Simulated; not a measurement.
## Two states of CrCdF$_{6}$

```yaml
crystal:
  lattice:
    - [2.40096, 4.36323, 0.19989]
    - [-2.56138, 4.45585, 0.11875]
    - [0.12754, -2.77177, 4.62751]
  atoms:
    - { symbol: Cd, position: [0.50272, 0.50017, 0.52331] }
    - { symbol: Cr, position: [0.99290, 0.99055, 0.97872] }
    - { symbol: F, position: [0.21940, 0.60708, 0.78707] }
    - { symbol: F, position: [0.92655, 0.22870, 0.79004] }
    - { symbol: F, position: [0.60797, 0.92951, 0.78419] }
    - { symbol: F, position: [0.79337, 0.33041, 0.20941] }
    - { symbol: F, position: [0.06969, 0.78138, 0.25591] }
    - { symbol: F, position: [0.36627, 0.08095, 0.22628] }
```

Method: r2SCAN, with U_eff = 5.37 eV on Cr d (all-electron-ortho-atomic projectors); PAW, plane waves to 500 eV, 4×4×4 (shifted by 0.5, 0.5, 0.5 steps) mesh, fermi-dirac occupations (width 0.1 eV), atoms fixed.

State A: no moments (no spin polarisation). State B: Cr2 up (collinear spin).

Which state is lower, and how do they differ?

State B is lower by 256.0 meV an atom at zero smearing.

| state | free energy (meV/atom) | largest moment in a small sphere (μB) | net moment (μB/cell) | gap on mesh (eV) | pressure (GPa) | largest force (eV/Å) |
| --- | --- | --- | --- | --- | --- | --- |
| A | 256.0 | 0.00 | 0.00 | 2.13 | 2.9 | 3.92 |
| B | 0.0 | 1.62 | 2.00 | 1.90 | 3.7 | 3.09 |

Origin: a strained cell with displaced atoms, so it need not be a known compound. Caveats: an odd or shifted mesh can miss the band edges, so this level's true gap may be smaller; atoms or cell far from equilibrium.

Of two timed runs behind this (inputs of 8 atoms), the shorter took 54 s of wall time and the longer 4.5 min, on one thread (processor not recorded). The program was a development build.
